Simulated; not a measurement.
An input:

```yaml
crystal:
  lattice:
    - [-1.3534995247, 1.6439447276, 1.2063256171]
    - [1.6439447276, -1.3534995247, 1.2063256171]
    - [2.799798204, 2.799798204, -0.674374696]
  atoms:
    - { symbol: Ni, position: [0.0416794491, 0.9583205509, 1.0], spin: 0.677 }
    - { symbol: Ni, position: [0.7083205509, 0.2916794491, 0.5], spin: 0.677 }
hamiltonian:
  xc: pbesol
  pseudopotentials:
    kind: paw
    paw:
      Ni: "pseudopotentials/Ni.paw"
basis:
  ecutwfc: 420
  fft_grid_basis: typed
kpoints:
  mp_grid: { grid: [24, 24, 13], shift: [0, 0, 0] }
magnetization:
  spin_polarized: true
scf:
  occupations: { method: fermi_dirac, width: 0.05 }
output:
  write_density: true
  write_potential: true
  elf: true
  volumetric_format: npy
```

and its output:

```
Warning: the record states the generating functional pbe (its physics header spells it `PBE`), which answers neither for hamiltonian.xc's functional nor for the pbesol family's — results may be inconsistent (PPs are generated against a specific XC)
Engine: dft, aarch64-unknown-linux-gnu
Pseudopotentials: kind: paw
Pseudopotential: Ni, paw, valence charge 18, recommended cutoff 420 eV (normal) 
Functional definition: PBEsol
  exchange = pbesol_x
  correlation = pbesol_c
Crystal: 2 atoms, lattice volume = 20.835 Å³
Basis set: ecut = 420 eV, 391 PW (Γ)
Bands: 23, of which v1, the nominal top of the filled ones, is band 18 counted from 1 (17 counted from 0)
Symmetry: 4 space group operations
Space group: C2/c (ITA 15), of the structure as read, at distance tolerance 2.8e-5 Å
Magnetic group: BNS 15.85 (UNI 92), of the structure as read, at distance tolerance 2.8e-5 Å
k-points: 1957 of 7488
Non-local potential: Ni, projectors of the file, l = 0: 3, l = 1: 2, l = 2: 3, l = 3: 1
PAW form: soft (Blöchl's): semilocal exchange-correlation on the pseudo side does not see the compensation charge
PAW frozen core: Ni, regenerated for the run's functional, and the local potential with it (the file was generated under x = pbe(κ = 0.804, μ = 0.2195149727645171), c = pbe(β = 0.06672455060314922))
PAW one-centre angular grid: Ni, 590 points (default); XC on 64 Gauss nodes
Initial density: superposition of atomic densities (chi_scale 0.1, normalization cell)
Starting moments: Σ|m| = 1.354 μB on 2 of 2 sites
Initial wavefunctions: pseudopotential atomic-orbital guess
Functional: x = pbesol(κ = 0.804, μ = 0.12345679012345678), c = pbesol(β = 0.046)
SCF iter   1: F=—  HF=-11608.605479 eV  |F-HF|=—  |Δ(HF+E_count)|=         —  Δρ=1.11e-1 (↑1.60e-2 ↓1.11e-1)  dr2=1.85e0  dr2_m=4.93e-1  M=1.735 μB ∫|m|=1.814 μB  β_m=0.30  ethr=3.10e-3  ⟨swp⟩=5.2  Hψ=333127  notcnv=0
Mixer restart at iter 1: flushing history
SCF iter   2: F=—  HF=-11608.095017 eV  |F-HF|=—  |Δ(HF+E_count)|=   5.10e-1  Δρ=3.01e-2 (↑3.01e-2 ↓2.39e-2)  dr2=2.58e-2  dr2_m=1.23e-1  M=1.580 μB ∫|m|=1.679 μB  β_m=0.33  ethr=3.10e-3  ⟨swp⟩=2.6  Hψ=170284  notcnv=0  defer=588
SCF iter   3: F=—  HF=-11608.802081 eV  |F-HF|=—  |Δ(HF+E_count)|=   7.07e-1  Δρ=1.92e-2 (↑1.92e-2 ↓4.94e-3)  dr2=3.02e-2  dr2_m=1.67e-2  M=1.469 μB ∫|m|=1.589 μB  β_m=0.48  ethr=7.16e-5  ⟨swp⟩=2.1  Hψ=164327  notcnv=0  defer=588
SCF iter   4: F=—  HF=-11609.556396 eV  |F-HF|=—  |Δ(HF+E_count)|=   7.54e-1  Δρ=1.87e-2 (↑1.49e-2 ↓1.87e-2)  dr2=1.24e-1  dr2_m=1.96e-3  M=1.359 μB ∫|m|=1.499 μB  β_m=0.48  ethr=7.16e-5  ⟨swp⟩=2.3  Hψ=160656  notcnv=0  defer=588
SCF iter   5: F=—  HF=-11609.859634 eV  |F-HF|=—  |Δ(HF+E_count)|=   3.03e-1  Δρ=4.90e-3 (↑3.35e-3 ↓4.90e-3)  dr2=7.56e-3  dr2_m=2.05e-4  M=1.326 μB ∫|m|=1.473 μB  β_m=0.57  ethr=7.16e-5  ⟨swp⟩=2.9  Hψ=189899  notcnv=0  defer=588
SCF iter   6: F=—  HF=-11609.899066 eV  |F-HF|=—  |Δ(HF+E_count)|=   3.94e-2  Δρ=1.95e-3 (↑6.80e-4 ↓1.95e-3)  dr2=4.06e-4  dr2_m=2.65e-4  M=1.294 μB ∫|m|=1.446 μB  β_m=0.78  ethr=2.10e-5  ⟨swp⟩=1.0  Hψ=115758  notcnv=0  defer=591
SCF iter   7: F=—  HF=-11609.908406 eV  |F-HF|=—  |Δ(HF+E_count)|=   9.34e-3  Δρ=1.79e-3 (↑3.87e-4 ↓1.79e-3)  dr2=4.29e-4  dr2_m=1.60e-4  M=1.281 μB ∫|m|=1.435 μB  β_m=0.89  ethr=1.13e-6  ⟨swp⟩=2.0  Hψ=138452  notcnv=0  defer=607
SCF iter   8: F=—  HF=-11609.909691 eV  |F-HF|=—  |Δ(HF+E_count)|=   1.28e-3  Δρ=7.91e-4 (↑1.56e-4 ↓7.91e-4)  dr2=6.86e-5  dr2_m=3.59e-5  M=1.277 μB ∫|m|=1.430 μB  β_m=0.95  ethr=1.13e-6  ⟨swp⟩=2.0  Hψ=127104  notcnv=0  defer=752
SCF iter   9: F=—  HF=-11609.909738 eV  |F-HF|=—  |Δ(HF+E_count)|=   4.73e-5  Δρ=1.56e-4 (↑6.45e-5 ↓1.56e-4)  dr2=1.13e-6  dr2_m=2.24e-6  M=1.275 μB ∫|m|=1.429 μB  β_m=0.97  ethr=1.91e-7  ⟨swp⟩=2.0  Hψ=125954  notcnv=0  defer=781
SCF iter  10: F=—  HF=-11609.909738 eV  |F-HF|=—  |Δ(HF+E_count)|=   1.06e-8  Δρ=1.24e-5 (↑1.94e-6 ↓1.24e-5)  dr2=1.52e-8  dr2_m=8.17e-9  M=1.275 μB ∫|m|=1.429 μB  β_m=0.92  ethr=3.14e-9  ⟨swp⟩=2.3  Hψ=145458  notcnv=0  defer=781
SCF iter  11: F=-11609.909738 eV  HF=-11609.909738 eV  |F-HF|=3.82e-11  |Δ(HF+E_count)|=  8.22e-10  Δρ=5.92e-7 (↑5.92e-7 ↓4.94e-7)  dr2=7.08e-11  dr2_m=2.16e-11  M=1.275 μB ∫|m|=1.429 μB  ethr=4.21e-11  ⟨swp⟩=2.1  Hψ=269465  notcnv=0
SCF 1 converged in 11 iterations: F = -11609.909738 eV  dr2 = 7.08e-11
the search or the solves at the SCF's close seem to have found levels that the self-consistency loop had missed (the run counts 3). By its estimate they hold under 1e-12 electrons; where the run keeps them, the occupations were computed again with them
SCF converged after 11 iterations
Magnetization: 1.2753 μB (18.6377 up, 17.3623 down)
Absolute magnetization: 1.4306 μB (∫|ρ↑−ρ↓|, with the PAW one-centre terms)
Spin contamination: 0.0114 ħ² per cell (⟨S²⟩ above its minimum at these occupations)
Per-site moments (μB) at R_I (Å): [(0.6713466143326353, 1.009538683301217), (0.6713466143326362, 1.009538683301217)]
Free energy (F): -11609.909738 eV
Harris-Foulkes:  -11609.909738 eV  (|F-HF|=3.82e-11)
Internal energy: -11609.876266 eV  (E = F + TS)
E sigma→0 (E₀):  -11609.893002 eV
Entropy (-TS):   -0.033472 eV (-16.736 meV/atom)
Fermi energy:    19.039485 eV
--- Per-component energies (eV) ---
  E_band       = -538.774588
  E_kinetic    = 566.341323
  E_local      = -6728.069583  (includes V_loc(G=0)·N_el)
  E_nonlocal   = 1271.948403
  E_hartree    = 2807.405801
  E_xc         = -169.712992
  E_vxc        = -219.663932  (∫ρ·V_xc dr)
  E_paw        = -3188.448620  (= ΣΔE_a)
  E_vpaw       = -1044.142609  (= ΣTr[D̂ρ^β])
  E_aug_tail   = 0.000996  (compensation charges beyond the density's cutoff)
  E_ewald      = -6169.736172
  E_core_change = 0.394578  (= ΣΔE_core)
  E_smearing   = -0.033472  (= −TS)
  E_closure    = 0.000000  (closes the sum)
  Σ components = -11609.909738   (vs F -11609.909738, Δ=0.00e0)
--- Band table (eV; the first three rows and the last of 3914) ---
  k-point 0 ↑: bands = ["-84.4141", "-84.3735", "-45.0394", "-44.8349", "-44.8348", "-44.7988", "-44.7987", "-44.7835", "9.5277", "13.8514", "16.4444", "16.5508", "16.5509", "16.8403", "16.8405", "17.2818", "17.2822", "18.2977", "18.2979", "18.4325", "24.8431", "41.7673", "44.0753"]
  k-point 1 ↑: bands = ["-84.4135", "-84.3741", "-45.0358", "-44.8343", "-44.8343", "-44.7993", "-44.7993", "-44.7873", "9.5873", "13.8260", "16.4296", "16.5375", "16.5376", "16.8259", "16.8262", "17.3146", "17.3150", "18.1947", "18.2939", "18.2941", "25.2152", "41.7522", "44.0033"]
  k-point 2 ↑: bands = ["-84.4118", "-84.3758", "-45.0249", "-44.8328", "-44.8327", "-44.8008", "-44.8008", "-44.7984", "9.7648", "13.7364", "16.3871", "16.5072", "16.5073", "16.7856", "16.7858", "17.4025", "17.4028", "17.6350", "18.2807", "18.2809", "26.1901", "41.6198", "42.5939"]
  k-point 1956 ↓: bands = ["-83.5311", "-83.5295", "-44.2407", "-44.2350", "-44.0547", "-44.0490", "-44.0474", "-44.0395", "14.4451", "14.5574", "15.8925", "15.9702", "17.9429", "18.1898", "18.3305", "18.7922", "19.2718", "19.2852", "20.2962", "20.8602", "26.4024", "26.4140", "37.2412"]
```

Cost: the run behind this (2 atoms in its input) needed 77 s on 2 threads of Arm Neoverse V2. The host was shared, so the time is rough. The program was a development build.
